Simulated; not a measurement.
All numbers below come from DFT PBE, scalar-relativistic, plane waves, PAW. Cutoff 420 eV, Γ-centred meshes of about 0.25 Å⁻¹ or finer for metals and 0.3 Å⁻¹ for insulators (2π included), Gaussian smearing. No spin polarisation.

These are static total energies at zero pressure.

Compare these two cells of Ta₅AlB₂, each relaxed at this level.

1.

```yaml
crystal:
  lattice:
    - [6.53123, -3.53776, 0.00000]
    - [6.53123, 3.53776, 0.00000]
    - [0.00000, 0.00000, 5.10076]
  atoms:
    - { symbol: Ta, position: [0.32429, 0.32429, 0.50000] }
    - { symbol: Ta, position: [0.32429, 0.32429, 0.00000] }
    - { symbol: Ta, position: [0.20753, 0.79247, 0.25000] }
    - { symbol: Ta, position: [0.00987, 0.26578, 0.25000] }
    - { symbol: Ta, position: [0.73422, 0.99013, 0.25000] }
    - { symbol: Ta, position: [0.67571, 0.67571, 0.00000] }
    - { symbol: Ta, position: [0.67571, 0.67571, 0.50000] }
    - { symbol: Ta, position: [0.79247, 0.20753, 0.75000] }
    - { symbol: Ta, position: [0.99013, 0.73422, 0.75000] }
    - { symbol: Ta, position: [0.26578, 0.00987, 0.75000] }
    - { symbol: Al, position: [0.59518, 0.40482, 0.25000] }
    - { symbol: Al, position: [0.40482, 0.59518, 0.75000] }
    - { symbol: B, position: [0.00100, 0.61667, 0.25000] }
    - { symbol: B, position: [0.38333, 0.99900, 0.25000] }
    - { symbol: B, position: [0.61667, 0.00100, 0.75000] }
    - { symbol: B, position: [0.99900, 0.38333, 0.75000] }
```

2.

```yaml
crystal:
  lattice:
    - [3.14681, 0.00000, 0.00000]
    - [-1.57340, 2.72521, 0.00000]
    - [0.00000, 0.00000, 14.63449]
  atoms:
    - { symbol: Ta, position: [0.66667, 0.33333, 0.33390] }
    - { symbol: Ta, position: [0.33333, 0.66667, 0.15889] }
    - { symbol: Ta, position: [0.66667, 0.33333, 0.84111] }
    - { symbol: Ta, position: [0.33333, 0.66667, 0.66610] }
    - { symbol: Ta, position: [0.00000, 0.00000, 0.50000] }
    - { symbol: Al, position: [0.00000, 0.00000, 0.00000] }
    - { symbol: B, position: [0.00000, 0.00000, 0.24465] }
    - { symbol: B, position: [0.00000, 0.00000, 0.75535] }
```

Question: Which form is favoured at zero pressure, and by what margin per atom?

Answer: Cell 1 is lower, by 32 meV/atom. Cell 1 has space group Cmcm (No. 63), 14.7 Å³/atom and no gap on its mesh; cell 2 has space group P-3m1 (No. 164), 15.7 Å³/atom and no gap. Counting Al or Ta atoms around B (for each partner element, those within 1.25 times its shortest distance or 1.15 times the sum of covalent radii, where it is the nearest in units of that sum or under 1.3), cell 1 has B 9 and cell 2 has B 6. The denser one is the lower, and pressure would at first widen the difference. In cell 1, Ta on a site of symmetry 2 is surrounded by 4 B at 2.53–2.55 Å, 2 Ta at 2.55 Å, 2 Al at 2.71 Å, 4 Ta at 2.89–2.97 Å and 2 Ta at 3.34 Å; around Al lie 7 Ta at 2.66–2.74 Å, 2 Al at 2.88 Å and 2 Ta at 2.91 Å; B has 9 Ta at 2.37–2.68 Å and 2 B at 3.09 Å; 2 more sites not described. In cell 2, Ta on a site of symmetry 3m has 3 B at 2.24 Å and 12 Ta at 3.03–3.15 Å; Al has 6 Ta at 2.95 Å, 6 Al at 3.15 Å and 2 B at 3.58 Å; B is surrounded by 6 Ta at 2.21–2.24 Å, 6 B at 3.15 Å and 1 Al at 3.58 Å; 2 more sites not described. Both come from trial cells of a structure search, whose lowest cell (I4/mcm, 14.6 Å³/atom) lies 222 meV/atom below the lower of the two.

These runs have no spin–orbit coupling, which can matter for Ta. Cells relaxed within their symmetry can be saddle points. Some structure types and database cells were kept out of the candidates from the start, so a known form may be missing.

Timing: 3 of the runs behind this (PBE cell relaxation; inputs of 8 to 16 atoms) took 23 s to 2.4 min of wall time each, on one thread of AMD EPYC 9R45 (Zen 5). Launch command: `dft run input.yaml --threads 1 --pin off --max-ram 2560MiB --backend cpu --events-out ev --progress --plain --runs-dir out`. The hosts were shared, and the program was a development build.
